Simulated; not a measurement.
Theory: DFT PBE, scalar-relativistic, plane waves, PAW. All cells share a 420 eV cutoff and Γ-centred k meshes spaced at most about 0.3 Å⁻¹ (about 0.25 or finer for metals, 2π included). No spin polarisation.

These are static total energies at zero pressure.

Two forms of SiB₅ were relaxed alike.

1.

```cif
data_structure
_symmetry_space_group_name_H-M 'C2/m'
_symmetry_Int_Tables_number 12
_cell_length_a 10.0990
_cell_length_b 4.8480
_cell_length_c 5.6019
_cell_angle_alpha 90.000
_cell_angle_beta 122.430
_cell_angle_gamma 90.000
_cell_volume 231.49
loop_
_atom_site_label
_atom_site_type_symbol
_atom_site_symmetry_multiplicity
_atom_site_Wyckoff_symbol
_atom_site_fract_x
_atom_site_fract_y
_atom_site_fract_z
_atom_site_occupancy
Si1 Si 4 i 0.50129 0.50000 0.29668 1
B1 B 8 j 0.70092 0.32370 0.06675 1
B2 B 4 i 0.76658 0.00000 0.63844 1
B3 B 8 j 0.65056 0.18126 0.30503 1
```

2.

```cif
data_structure
_symmetry_space_group_name_H-M 'C2/m'
_symmetry_Int_Tables_number 12
_cell_length_a 8.6394
_cell_length_b 5.9742
_cell_length_c 5.1600
_cell_angle_alpha 90.000
_cell_angle_beta 125.695
_cell_angle_gamma 90.000
_cell_volume 216.29
loop_
_atom_site_label
_atom_site_type_symbol
_atom_site_symmetry_multiplicity
_atom_site_Wyckoff_symbol
_atom_site_fract_x
_atom_site_fract_y
_atom_site_fract_z
_atom_site_occupancy
Si1 Si 4 i 0.21358 0.50000 0.89685 1
B1 B 4 i 0.50097 0.50000 0.66460 1
B2 B 8 j 0.67571 0.66134 0.34272 1
B3 B 8 j 0.06446 0.23672 0.92361 1
```

Question: Which form is favoured at zero pressure, and by what margin per atom?

Answer: Cell 2 is lower, by 212 meV/atom. Cell 1 has space group C2/m (No. 12), 9.6 Å³/atom and no gap on its mesh; cell 2 has space group C2/m (No. 12), 9.0 Å³/atom and no gap. Counting B atoms around Si (those within 1.25 times the shortest such distance or 1.15 times the sum of covalent radii, 1.27 where that leaves under three), cell 1 has Si 5 and cell 2 has Si 7. Cell 1 holds Si–Si pairs (shortest 2.29 Å) and B–B nets (shortest 1.69 Å); cell 2 holds B–B bonds in all directions (shortest 1.69 Å). The denser one is the lower, and pressure would at first widen the difference. Even the lower one lies +0.12 eV/atom against the reference forms of the elements (uncorrected), so neither is stable at this level. In cell 1, Si has 5 B at 2.14–2.17 Å and 1 Si at 2.29 Å; around B on a site of symmetry 1 lie 4 B at 1.69–1.80 Å and 1 Si at 2.14 Å; B on a site of symmetry m has 6 B at 1.70–1.81 Å and 1 Si at 2.17 Å; 1 more site not described. In cell 2, around Si lie 7 B at 2.09–2.18 Å; around B on a site of symmetry m lie 5 B at 1.69–1.80 Å and 1 Si at 2.17 Å; around B on a site of symmetry 1 lie 5 B at 1.72–1.93 Å and 1 Si at 2.18 Å; 1 more site not described. Both come from invented guesses.

Cells relaxed within their symmetry can be saddle points.
